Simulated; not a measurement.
# The perfect (3,3) C nanotube

What gap, if any, does the (3,3) C nanotube have, and how does it change with the functional and under strain?

Program: an electronic-structure code. Level of theory: DFT PBE, plane waves, PAW; relaxation of a wire's period, in the first sound run; inputs show where later runs differ. Results are calculated unless marked as measured.

**1. The starting structure**

The cell holds 12 atoms: 12 C. Cell: a = 10.868 Å, b = 10.806 Å, c = 2.460 Å, α = 90.0°, β = 90.0°, γ = 90.0°. Vacuum lies along a and b. The structure's axis is c.

As a file:

```cif
data_structure
_symmetry_space_group_name_H-M 'P 1'
_symmetry_Int_Tables_number 1
_cell_length_a 10.8680
_cell_length_b 10.8060
_cell_length_c 2.4595
_cell_angle_alpha 90.000
_cell_angle_beta 90.000
_cell_angle_gamma 90.000
_cell_volume 288.84
loop_
_atom_site_label
_atom_site_type_symbol
_atom_site_fract_x
_atom_site_fract_y
_atom_site_fract_z
_atom_site_occupancy
C1 C 0.64337 0.62100 0.00000 1
C2 C 0.68715 0.50001 0.00000 1
C3 C 0.31285 0.50001 0.50000 1
C4 C 0.35663 0.37902 0.50000 1
C5 C 0.46750 0.68538 0.50000 1
C6 C 0.59358 0.66302 0.50000 1
C7 C 0.59358 0.33700 0.50000 1
C8 C 0.67587 0.43563 0.50000 1
C9 C 0.32413 0.56439 0.00000 1
C10 C 0.40642 0.66302 0.00000 1
C11 C 0.40642 0.33700 0.00000 1
C12 C 0.53250 0.31464 0.00000 1
```

**2. Relaxation of atoms and period**

Band widths follow the bond lengths, so the wire is relaxed first. The atoms and the third cell vector are free; the box across stays fixed as vacuum. A Fermi-Dirac smearing is set since the result may be a metal. The pressure printed is a third of the stress's trace over the whole box, vacuum included; only the stress along the axis is relaxed.

input.yaml reads:

```yaml
crystal:
  lattice:
    - [10.868, 0.0, 0.0]
    - [0.0, 10.806, 0.0]
    - [0.0, 0.0, 2.4595121467]
  atoms:
    - { symbol: C, position: [0.643369038, 0.621000301, 0.0] }
    - { symbol: C, position: [0.687154982, 0.500009175, 0.0] }
    - { symbol: C, position: [0.31284505, 0.500009175, 0.5] }
    - { symbol: C, position: [0.356630994, 0.379018048, 0.5] }
    - { symbol: C, position: [0.467500897, 0.685378334, 0.5] }
    - { symbol: C, position: [0.593577499, 0.663020078, 0.5] }
    - { symbol: C, position: [0.593577499, 0.336998271, 0.5] }
    - { symbol: C, position: [0.675868157, 0.435631141, 0.5] }
    - { symbol: C, position: [0.324131875, 0.564387208, 0.0] }
    - { symbol: C, position: [0.406422533, 0.663020078, 0.0] }
    - { symbol: C, position: [0.406422533, 0.336998271, 0.0] }
    - { symbol: C, position: [0.532499135, 0.314640015, 0.0] }
kpoints:
  mp_grid: { grid: [1, 1, 33] }
scf:
  occupations: { method: fermi_dirac, width: 0.05 }
hamiltonian:
  xc: pbe
relax:
  cell: { fix: [a, b, alpha, beta, gamma] }
  max_steps: 60
```

Started as:

```
> dft run input.yaml --threads 8 --pin off --max-ram 16384MiB --backend cpu --events-out ev --progress --plain --runs-dir out
```

Numbers of over 12 decimals in the logs are rounded to 6 here.

What it wrote:

```text
Engine: dft, aarch64-unknown-linux-gnu
Pseudopotentials: kind: paw
Pseudopotential: C, paw, valence charge 4, recommended cutoff 420 eV (normal), C.paw
Functional definition: PBE
  parameter kappa = 0.804
  parameter beta = 0.066725
  exchange = pbe_x(kappa = kappa, mu = beta*pi^2/3)
  correlation = pbe_c(beta = beta)
Crystal: 12 atoms, lattice volume = 288.844 Å³
Basis set: ecut = 420 eV, 5637 PW (Γ), exchange–correlation on 150×150×36 points (8 copies of the dense FFT grid, shifted against one another)
Bands: 36, of which v1, the nominal top of the filled ones, is band 24 counted from 1 (23 counted from 0)
Symmetry: 4 space group operations
Space group: P21/m (ITA 11), of the structure as read, at distance tolerance 6.6e-5 Å
k-points: 17 of 33
Non-local potential: C, projectors of the file, l = 0: 2, l = 1: 2, l = 2: 1
PAW form: soft (Blöchl's): semilocal exchange-correlation on the pseudo side does not see the compensation charge
PAW one-centre angular grid: C, 110 points (default); XC on 64 Gauss nodes
Initial density: superposition of atomic densities (neutral atoms: chi_scale 0, normalization atom), corrected by the library's trained network
Initial wavefunctions: pseudopotential atomic-orbital guess
Functional: x = pbe(κ = 0.804, μ = 0.219515), c = pbe(β = 0.066725)
SCF iter   1: F=—  HF=-3005.117224 eV  |F-HF|=—  |Δ(HF+E_count)|=         —  Δρ=6.24e-3  dr2=6.55e-2  ethr=1.77e-3  ⟨swp⟩=12.7  Hψ=4230  notcnv=0  defer=43
preconditioner: auto → LDOS  [insulator: Δε(μ)=0.149 eV  Ē_g=14.057 eV  σ=0.050 eV  W_gap=0.63  n_scr=36 (ndim 8)  ℏωp=15.1 eV  f_vac=0.617  D(μ)=0.79/eV (n_scr^D=4)  ε∞_Penn≈2.2  β→1.0]
SCF iter   2: F=—  HF=-3005.124066 eV  |F-HF|=—  |Δ(HF+E_count)|=   6.84e-3  Δρ=1.54e-3  dr2=8.16e-3  ethr=1.36e-4  ⟨swp⟩=3.6  Hψ=1383  notcnv=0  defer=69
SCF iter   3: F=—  HF=-3005.121275 eV  |F-HF|=—  |Δ(HF+E_count)|=   2.79e-3  Δρ=3.77e-4  dr2=1.15e-3  ethr=1.70e-5  ⟨swp⟩=2.0  Hψ=1036  notcnv=0  defer=69
SCF iter   4: F=—  HF=-3005.121025 eV  |F-HF|=—  |Δ(HF+E_count)|=   2.50e-4  Δρ=1.25e-4  dr2=1.21e-4  ethr=2.39e-6  ⟨swp⟩=2.0  Hψ=918  notcnv=0  defer=69
SCF iter   5: F=—  HF=-3005.120995 eV  |F-HF|=—  |Δ(HF+E_count)|=   3.03e-5  Δρ=2.85e-5  dr2=4.76e-6  ethr=2.53e-7  ⟨swp⟩=2.1  Hψ=887  notcnv=0  defer=69
SCF iter   6: F=—  HF=-3005.120788 eV  |F-HF|=—  |Δ(HF+E_count)|=   2.06e-4  Δρ=8.36e-6  dr2=5.82e-7  ethr=9.91e-9  ⟨swp⟩=2.1  Hψ=984  notcnv=0  defer=69
SCF iter   7: F=-3005.120788 eV  HF=-3005.120788 eV  |F-HF|=1.06e-8  |Δ(HF+E_count)|=   9.09e-8  Δρ=1.69e-6  dr2=1.69e-8  ethr=2.08e-10  ⟨swp⟩=5.0  Hψ=2186  notcnv=0
SCF 1 converged in 7 iterations: F = -3005.120788 eV  dr2 = 1.69e-8
  greatest PAW one-centre occupation: 0.679 electrons in one spin orbital (limit 2), on the C atom at site 3 (counted from 0), in its partial waves of l = 0
relax step   1: F+E_penalty+E_count = -3005.12078838 eV  Δ(F+E_penalty+E_count) = +0.000e0 eV  max|allowed force component| = 1.030e0 eV/Å  Δτ_max = 0.0000 Å  P = +5.740 GPa  Ω = 288.844 Å³  fix = [a, b, alpha, beta, gamma]  reactions: a +6.817, b +6.801 GPa; gamma -0.012 GPa/rad  (7 SCF iters, dr2 threshold 1.00e-7 eV, accepted)
Crystal: 12 atoms, lattice volume = 288.884 Å³
Initial density: handed on by an earlier stage of this run
Initial wavefunctions: those handed on with the density
iter 1 solved again at ethr=7.46e-4 eV; its pass at ethr=3.10e-3 eV (dr2=3.58e-1 eV) is discarded
SCF iter   1: F=—  HF=-3005.594218 eV  |F-HF|=—  |Δ(HF+E_count)|=         —  Δρ=1.14e-2  dr2=3.44e-1  ethr=7.46e-4  ⟨swp⟩=2.5  Hψ=2835  notcnv=0
preconditioner: auto → LDOS  [insulator: Δε(μ)=0.160 eV  Ē_g=13.712 eV  σ=0.050 eV  W_gap=0.66  n_scr=36 (ndim 8)  ℏωp=15.1 eV  f_vac=0.599  D(μ)=0.72/eV (n_scr^D=4)  ε∞_Penn≈2.2  β→1.0]
SCF iter   2: F=—  HF=-3005.638402 eV  |F-HF|=—  |Δ(HF+E_count)|=   4.42e-2  Δρ=7.25e-3  dr2=4.67e-1  ethr=7.16e-4  ⟨swp⟩=4.9  Hψ=2032  notcnv=0  defer=19
SCF iter   3: F=—  HF=-3005.496549 eV  |F-HF|=—  |Δ(HF+E_count)|=   1.42e-1  Δρ=9.31e-4  dr2=1.46e-3  ethr=7.16e-4  ⟨swp⟩=3.3  Hψ=1147  notcnv=0  defer=27
SCF iter   4: F=—  HF=-3005.495986 eV  |F-HF|=—  |Δ(HF+E_count)|=   5.62e-4  Δρ=1.09e-4  dr2=2.90e-5  ethr=3.04e-6  ⟨swp⟩=2.3  Hψ=1208  notcnv=0  defer=42
SCF iter   5: F=—  HF=-3005.495899 eV  |F-HF|=—  |Δ(HF+E_count)|=   8.74e-5  Δρ=1.74e-5  dr2=8.83e-7  ethr=2.50e-9  ⟨swp⟩=3.9  Hψ=2634  notcnv=0
SCF iter   6: F=-3005.495899 eV  HF=-3005.495899 eV  |F-HF|=3.49e-7  |Δ(HF+E_count)|=   1.19e-7  Δρ=1.10e-5  dr2=4.39e-7  ethr=1.84e-9  ⟨swp⟩=2.8  Hψ=2167  notcnv=0
SCF 2 converged in 6 iterations: F = -3005.495899 eV  dr2 = 4.39e-7
  greatest PAW one-centre occupation: 0.670 electrons in one spin orbital (limit 2), on the C atom at site 10 (counted from 0), in its partial waves of l = 0
relax step   2: F+E_penalty+E_count = -3005.49589860 eV  Δ(F+E_penalty+E_count) = -3.751e-1 eV  max|allowed force component| = 4.769e-1 eV/Å  Δτ_max = 0.0505 Å  P = +1.840 GPa  Ω = 288.884 Å³  energy of the carried Pulay correction = -5.018e-5 eV  fix = [a, b, alpha, beta, gamma]  reactions: a +2.075, b +2.053 GPa; gamma -0.011 GPa/rad  (6 SCF iters, dr2 threshold 1.20e-6 eV, accepted)
Crystal: 12 atoms, lattice volume = 289.574 Å³
Basis set: ecut = 420 eV, 5661 PW (Γ), exchange–correlation on 150×150×36 points (8 copies of the dense FFT grid, shifted against one another)
iter 1 solved again at ethr=1.21e-4 eV; its pass at ethr=3.10e-3 eV (dr2=5.79e-2 eV) is discarded
SCF iter   1: F=—  HF=-3005.556724 eV  |F-HF|=—  |Δ(HF+E_count)|=         —  Δρ=4.53e-3  dr2=5.66e-2  ethr=1.21e-4  ⟨swp⟩=2.6  Hψ=2535  notcnv=0
preconditioner: auto → Resta (q_TF=auto, 2.022 Å⁻¹)  ε∞=2.2  [insulator: Δε(μ)=0.289 eV  Ē_g=13.672 eV  σ=0.050 eV  W_gap=0.89  n_scr=36 (ndim 8)  ℏωp=15.1 eV  f_vac=0.596  D(μ)=0.37/eV (n_scr^D=0)  ε∞_Penn≈2.2  vacuum switching on, ρ_ref=1.4e-2 e/Å³]
SCF iter   2: F=—  HF=-3005.540773 eV  |F-HF|=—  |Δ(HF+E_count)|=   1.60e-2  Δρ=1.64e-3  dr2=3.74e-3  ethr=1.18e-4  ⟨swp⟩=2.1  Hψ=1053  notcnv=0
SCF iter   3: F=—  HF=-3005.540028 eV  |F-HF|=—  |Δ(HF+E_count)|=   7.46e-4  Δρ=5.27e-4  dr2=4.63e-4  ethr=7.80e-6  ⟨swp⟩=2.5  Hψ=1035  notcnv=0
SCF iter   4: F=—  HF=-3005.539907 eV  |F-HF|=—  |Δ(HF+E_count)|=   1.21e-4  Δρ=8.28e-5  dr2=4.44e-5  ethr=9.64e-7  ⟨swp⟩=2.4  Hψ=896  notcnv=0
SCF iter   5: F=—  HF=-3005.539901 eV  |F-HF|=—  |Δ(HF+E_count)|=   5.37e-6  Δρ=3.45e-5  dr2=4.41e-6  ethr=9.24e-8  ⟨swp⟩=2.2  Hψ=930  notcnv=0
SCF iter   6: F=-3005.539904 eV  HF=-3005.539903 eV  |F-HF|=1.26e-7  |Δ(HF+E_count)|=   2.05e-6  Δρ=9.95e-6  dr2=2.31e-7  ethr=2.50e-9  ⟨swp⟩=4.6  Hψ=1983  notcnv=0
SCF 3 converged in 6 iterations: F = -3005.539904 eV  dr2 = 2.31e-7
  greatest PAW one-centre occupation: 0.667 electrons in one spin orbital (limit 2), on the C atom at site 2 (counted from 0), in its partial waves of l = 0
relax step   3: F+E_penalty+E_count = -3005.53990360 eV  Δ(F+E_penalty+E_count) = -4.400e-2 eV  max|allowed force component| = 1.823e-1 eV/Å  Δτ_max = 0.0194 Å  P = +0.138 GPa  Ω = 289.574 Å³  energy of the carried Pulay correction = -9.094e-4 eV  fix = [a, b, alpha, beta, gamma]  reactions: a +0.195, b +0.171 GPa; gamma -0.008 GPa/rad  (6 SCF iters, dr2 threshold 1.20e-6 eV, accepted)
[...]
relax step   4: F+E_penalty+E_count = -3005.54198316 eV  Δ(F+E_penalty+E_count) = -2.080e-3 eV  max|allowed force component| = 8.865e-3 eV/Å  Δτ_max = 0.0027 Å  P = -0.038 GPa  Ω = 289.737 Å³  energy of the carried Pulay correction = -1.113e-3 eV  fix = [a, b, alpha, beta, gamma]  reactions: a -0.004, b -0.029 GPa; gamma -0.009 GPa/rad  (4 SCF iters, dr2 threshold 1.20e-6 eV, accepted)
[...]
relax step   5: F+E_penalty+E_count = -3005.54209381 eV  Δ(F+E_penalty+E_count) = -1.106e-4 eV  max|allowed force component| = 1.105e-3 eV/Å  Δτ_max = 0.0004 Å  P = -0.009 GPa  Ω = 289.663 Å³  energy of the carried Pulay correction = -1.020e-3 eV  fix = [a, b, alpha, beta, gamma]  reactions: a -0.012, b -0.034 GPa; gamma -0.010 GPa/rad  (5 SCF iters, dr2 threshold 1.61e-8 eV, accepted)
Initial wavefunctions: pseudopotential atomic-orbital guess (no wavefunctions were taken with the density)
iter 1 solved again at ethr=7.29e-7 eV; its pass at ethr=3.10e-3 eV (dr2=3.50e-4 eV) is discarded
SCF iter   1: F=—  HF=-3005.543204 eV  |F-HF|=—  |Δ(HF+E_count)|=         —  Δρ=1.43e-5  dr2=8.47e-8  ethr=7.29e-7  ⟨swp⟩=6.2  Hψ=5738  notcnv=0  defer=2
eigensolver tolerance schedule: the retry pair's looser diagonalisation over-reported the residual by 4133.19 of it (diagonalisation noise at 35.25 of the residual, at the tolerance the schedule requests for it); recorded, not acted on — ethr = c·dr2/N_el stays at c = 1.0e-1
preconditioner: auto → Resta (q_TF=auto, 2.022 Å⁻¹)  ε∞=2.2  [insulator: Δε(μ)=0.295 eV  Ē_g=13.726 eV  σ=0.050 eV  W_gap=0.90  n_scr=36 (ndim 8)  ℏωp=15.1 eV  f_vac=0.596  D(μ)=0.34/eV (n_scr^D=0)  ε∞_Penn≈2.2  vacuum switching on, ρ_ref=1.4e-2 e/Å³]
SCF iter   2: F=—  HF=-3005.543135 eV  |F-HF|=—  |Δ(HF+E_count)|=   6.99e-5  Δρ=7.21e-6  dr2=2.06e-8  ethr=1.76e-10  ⟨swp⟩=3.5  Hψ=1444  notcnv=0  defer=1
SCF iter   3: F=—  HF=-3005.543138 eV  |F-HF|=—  |Δ(HF+E_count)|=   3.46e-6  Δρ=2.60e-6  dr2=8.47e-9  ethr=4.30e-11  ⟨swp⟩=3.5  Hψ=1189  notcnv=0  defer=1
SCF iter   4: F=—  HF=-3005.543138 eV  |F-HF|=—  |Δ(HF+E_count)|=   3.94e-7  Δρ=4.27e-7  dr2=5.56e-10  ethr=1.76e-11  ⟨swp⟩=2.4  Hψ=956  notcnv=0  defer=1
SCF iter   5: F=-3005.543138 eV  HF=-3005.543138 eV  |F-HF|=7.09e-11  |Δ(HF+E_count)|=   2.12e-9  Δρ=1.34e-7  dr2=2.97e-11  ethr=1.00e-12  ⟨swp⟩=5.0  Hψ=2178  notcnv=0
SCF 6 converged in 5 iterations: F = -3005.543138 eV  dr2 = 2.97e-11
relax step   6: F+E_penalty+E_count = -3005.54313847 eV  Δ(F+E_penalty+E_count) = -1.045e-3 eV  max|allowed force component| = 1.072e-3 eV/Å  Δτ_max = 0.0000 Å  P = -0.000 GPa  Ω = 289.663 Å³  fix = [a, b, alpha, beta, gamma]  reactions: a +0.002, b -0.023 GPa; gamma -0.008 GPa/rad  stress off target by 2.07e-2 GPa on what of the cell is left free  SCF on the basis re-selected at this cell (its energy is not comparable with the rows above)  (5 SCF iters)
basis re-selected at this cell: Δ(F+E_penalty+E_count) = -1.045e-3 eV, ΔP = +0.008 GPa vs the last step (what re-selecting the basis moved, of the pressure what is left beyond the Pulay correction that the steps carried, after the strain that the cell walked since its last selection, with what the two solves' SCF thresholds leave and, on support functions, any second-order correction that the steps lacked; it is no m [...]
SCF converged after 5 iterations
Free energy (F): -3005.543138 eV
Harris-Foulkes:  -3005.543138 eV  (|F-HF|=7.09e-11)
Internal energy: -3005.539400 eV  (E = F + TS)
E sigma→0 (E₀):  -3005.541269 eV
Entropy (-TS):   -0.003739 eV (-0.312 meV/atom)
Fermi energy:    -0.001003 eV
--- Per-component energies (eV) ---
  E_band       = -450.309528
  E_kinetic    = 1085.987874
  E_local      = -9903.665924  (includes V_loc(G=0)·N_el)
  E_nonlocal   = 326.383745
  E_hartree    = 4415.622274
  E_xc         = -573.292095
  E_vxc        = -709.631108  (∫ρ·V_xc dr)
  E_paw        = -1191.314146  (= ΣΔE_a)
  E_vpaw       = -80.628687  (= ΣTr[D̂ρ^β])
  E_aug_tail   = 0.000090  (compensation charges beyond the density's cutoff)
  E_ewald      = 2834.738782
  E_smearing   = -0.003739  (= −TS)
  E_closure    = -0.000000  (closes the sum)
  Σ components = -3005.543138   (vs F -3005.543138, Δ=0.00e0)
--- Forces (eV/Å), atoms counted from 1 ---
  atom   1  C     -0.00005364    -0.00047150     0.00000000
  atom   2  C     -0.00048104     0.00079729     0.00000000
  atom   3  C      0.00048104    -0.00079729     0.00000000
  atom   4  C      0.00005364     0.00047150     0.00000000
  atom   5  C      0.00070224    -0.00073220     0.00000000
  atom   6  C     -0.00053920     0.00026270     0.00000000
  atom   7  C      0.00053241     0.00006506     0.00000000
  atom   8  C     -0.00107165    -0.00042810     0.00000000
  atom   9  C      0.00107165     0.00042810     0.00000000
  atom  10  C     -0.00053241    -0.00006506     0.00000000
  atom  11  C      0.00053920    -0.00026270     0.00000000
  atom  12  C     -0.00070224     0.00073220     0.00000000
  max |Σ_I F_I| component: 1.08e-19 eV/Å
--- Stress (GPa, compression-positive) ---
        0.001891       0.007869       0.000000
        0.007868      -0.022796       0.000000
        0.000000       0.000000       0.020749
  P = ⅓ Tr σ = -0.0001 GPa (-0.001 kbar)
--- Relaxed structure (5 steps of the walk, 5 accepted, 1 SCFs on fresh bases) ---
  F+E_penalty+E_count = -3005.54313847 eV   max|allowed force component| = 1.072e-3 eV/Å   (the final SCF, on the basis selected at the relaxed cell)
  cell:  # Å, volume = 289.6627 Å³
    - [10.868, 0, 0.0]
    - [0, 10.806, 0.0]
    - [0.0, 0.0, 2.466482]
  atoms:
    - { symbol: C, position: [0.648270, 0.625322, 0.0] }
    - { symbol: C, position: [0.693514, 0.500081, 0.0] }
    - { symbol: C, position: [0.306486, 0.499919, 0.500000] }
    - { symbol: C, position: [0.351730, 0.374678, 0.500000] }
    - { symbol: C, position: [0.466301, 0.691757, 0.500000] }
    - { symbol: C, position: [0.596809, 0.668744, 0.500000] }
    - { symbol: C, position: [0.596794, 0.331411, 0.500000] }
    - { symbol: C, position: [0.681871, 0.433552, 0.500000] }
    - { symbol: C, position: [0.318129, 0.566448, 0.0] }
    - { symbol: C, position: [0.403206, 0.668589, 0.0] }
    - { symbol: C, position: [0.403191, 0.331256, 0.0] }
    - { symbol: C, position: [0.533699, 0.308243, 0.0] }
```

It took 8.1 s on 8 threads of Arm Neoverse V2, shared host; peak memory 0.9 GiB; 59 s of CPU time.

Step by step:

```
step  energy less that of the first step (eV)  largest force component (eV/Å)  pressure (GPa)  volume (Å³)
   1                                   0.0000                          1.0299            5.74       288.84
   2                                  -0.3751                          0.4769            1.84       288.88
   3                                  -0.4191                          0.1823            0.14       289.57
   4                                  -0.4212                          0.0089           -0.04       289.74
   5                                  -0.4213                          0.0011           -0.01       289.66
  6*                                  -0.4223                          0.0011            0.00       289.66
```

Relaxation steps marked * repeat the geometry before them on a plane-wave basis chosen anew for their cell, so energy and pressure can jump there.

Forces are held to the 4 operations that the run works with; a distortion that breaks them can't arise in this run.

```
cell as run  before  after  change
      c (Å)   2.460  2.466  +0.3 %
```

The atoms that moved most (Å, along periodic axes as changes of fractional coordinates times the final cell, across vacuum about the mean position):

```
atom      dx      dy     dz  length
  C6   0.035   0.062  0.000   0.071
 C11  -0.035  -0.062  0.000   0.071
  C1   0.053   0.047  0.000   0.071
  C4  -0.053  -0.047  0.000   0.071
  C5  -0.013   0.069  0.000   0.070
 C12   0.013  -0.069  0.000   0.070
 C10  -0.035   0.060  0.000   0.070
  C7   0.035  -0.060  0.000   0.070
```

Numbers from this step:

```
energy at zero smearing    : -3005.5413 eV
cell length along the wire : 2.466 Å
```

The cell's length comes to 2.466 Å with spin left out.

(Continued in part 2 of 3.)

[Logs are printed without paths, hosts, clocks, repeated set-up lines and the standing remarks that a program may print on its own settings, such as how far it seeks lower states.]

[Hosts, paths, dates, database ids (printed as entryN), source tags and the programs' standing remarks are cut or masked in the printed files.]
